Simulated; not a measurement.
Level of theory: DFT PBE, scalar-relativistic, plane waves, PAW. Settings: cutoff 420 eV, Γ-centred meshes spaced at most about 0.3 Å⁻¹, and about 0.25 Å⁻¹ or finer for metals (2π included), Gaussian smearing. No spin polarisation.

These are static total energies at zero pressure.

Task: Which of these relaxed structures of Sb3Se is the lowest in energy?
A.

```cif
data_structure
_symmetry_space_group_name_H-M 'Fm-3m'
_symmetry_Int_Tables_number 225
_cell_length_a 7.4198
_cell_length_b 7.4198
_cell_length_c 7.4198
_cell_angle_alpha 90.000
_cell_angle_beta 90.000
_cell_angle_gamma 90.000
_cell_volume 408.49
loop_
_atom_site_label
_atom_site_type_symbol
_atom_site_symmetry_multiplicity
_atom_site_Wyckoff_symbol
_atom_site_fract_x
_atom_site_fract_y
_atom_site_fract_z
_atom_site_occupancy
Sb1 Sb 8 c 0.25000 0.25000 0.75000 1
Sb2 Sb 4 b 0.50000 0.00000 0.00000 1
Se1 Se 4 a 0.00000 0.00000 0.00000 1
```

B.

```cif
data_structure
_symmetry_space_group_name_H-M 'R-3c:H'
_symmetry_Int_Tables_number 167
_cell_length_a 7.1547
_cell_length_b 7.1547
_cell_length_c 15.2832
_cell_angle_alpha 90.000
_cell_angle_beta 90.000
_cell_angle_gamma 120.000
_cell_volume 677.53
loop_
_atom_site_label
_atom_site_type_symbol
_atom_site_symmetry_multiplicity
_atom_site_Wyckoff_symbol
_atom_site_fract_x
_atom_site_fract_y
_atom_site_fract_z
_atom_site_occupancy
Sb1 Sb 18 e 0.92094 0.33333 0.08333 1
Se1 Se 6 b 0.33333 0.66667 0.16667 1
```

C.

```cif
data_structure
_symmetry_space_group_name_H-M 'Pm-3n'
_symmetry_Int_Tables_number 223
_cell_length_a 5.9559
_cell_length_b 5.9559
_cell_length_c 5.9559
_cell_angle_alpha 90.000
_cell_angle_beta 90.000
_cell_angle_gamma 90.000
_cell_volume 211.27
loop_
_atom_site_label
_atom_site_type_symbol
_atom_site_symmetry_multiplicity
_atom_site_Wyckoff_symbol
_atom_site_fract_x
_atom_site_fract_y
_atom_site_fract_z
_atom_site_occupancy
Sb1 Sb 6 c 0.25000 0.00000 0.50000 1
Se1 Se 2 a 0.00000 0.00000 0.00000 1
```

Result: B. The next of these, A, lies 39 meV/atom higher. Forms: B R-3c; A BiF3 (D0_3) type, Fm-3m; C Pm-3n. Counting Sb atoms around Se (those within 1.25 times the shortest such distance or 1.15 times the sum of covalent radii; a plus sign parts nearer from farther groups; the shortest distance is added where it exceeds 1.18 times the sum of covalent radii): B has Se 6; A has Se 8+6 from 3.2 Å; C has Se 12 from 3.3 Å. C holds Sb–Sb chains (shortest 2.98 Å) (bonds between like non-metal atoms; other contacts aren't counted). All come from invented guesses. The lowest form computed isn't among them: it has space group Im-3m (No. 229), 28.6 Å³/atom and lies 145 meV/atom below the best shown. Even the lowest of the cells shown lies +0.15 eV/atom against the elements.

Spin–orbit coupling, which can matter for Sb, is left out. In Fm-3m an odd number of electrons in the primitive cell allows no gap without spin; a larger cell or a magnetic state could open one. Cells relaxed within their symmetry can be saddle points. Some candidate types were left out of the draw beforehand, so a known form may be missing.
